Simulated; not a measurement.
The calculation used an electronic-structure code, DFT PBE, scalar-relativistic, plane waves, PAW. All cells share a 420 eV cutoff and Γ-centred k meshes spaced about 0.3 Å⁻¹ or finer (0.25 for metals, 2π included). No spin polarisation.

These are static total energies at zero pressure.

Two relaxed structures of CaSn2O5:

A. Space group P-62m (No. 189), hexagonal, a = 5.760 Å, c = 3.954 Å. Ca is surrounded by 6 O at 2.58 Å; Sn is surrounded by 5 O at 1.98–2.07 Å; O on a site of symmetry m2m has 2 Sn at 2.07 Å and 2 Ca at 2.58 Å; around O on a site of symmetry -6 lie 2 Sn at 1.98 Å.

B. Space group Cmcm (No. 63), orthorhombic, a = 4.000 Å, b = 10.902 Å, c = 10.853 Å. Ca is surrounded by 4 O at 2.20–2.32 Å, 2 O at 2.47 Å and 6 Sn at 3.43–3.46 Å; Sn is surrounded by 6 O at 2.02–2.28 Å, 1 Sn at 3.18 Å and 3 Ca at 3.43–3.46 Å; around O on a site of symmetry m lie 2 Sn at 2.02–2.08 Å and 1 Ca at 2.20 Å; O on a site of symmetry m2m is surrounded by 2 Sn at 2.16 Å and 2 Ca at 2.32 Å; around O on a second site of symmetry m lie 2 Sn at 2.12 Å, 1 Sn at 2.28 Å, 1 Ca at 2.47 Å and 2 O at 2.61 Å.

Task: Which is lower in energy, and by how much?

Result: B is lower, by 190 meV/atom. A has space group P-62m (No. 189), 14.2 Å³/atom and a gap of 0.56 eV on its mesh; B has space group Cmcm (No. 63), 14.8 Å³/atom and a gap of 1.54 eV. Counting O atoms around Ca and Sn (those within 1.25 times the shortest such distance or 1.15 times the sum of covalent radii), A has Ca 6, Sn 5 and B has Ca 6, Sn 6. The lower one is the more open, so pressure narrows the difference. Both come from trial cells of a structure search.

Kohn–Sham gaps at this level usually fall short of measured ones. With atoms moved at random, B came back. A had no clear such test and can be a saddle point.

Of two of the runs behind this (PBE cell relaxation; inputs of 8 to 16 atoms), the shorter took 81 s of wall time and the longer 5.7 min, on one thread of Intel Xeon at 2.7 GHz. Launch command: `dft run input.yaml --threads 1 --pin off --max-ram 2560MiB --backend cpu --events-out ev --progress --plain --runs-dir out`. The hosts were shared, and the program was a development build.
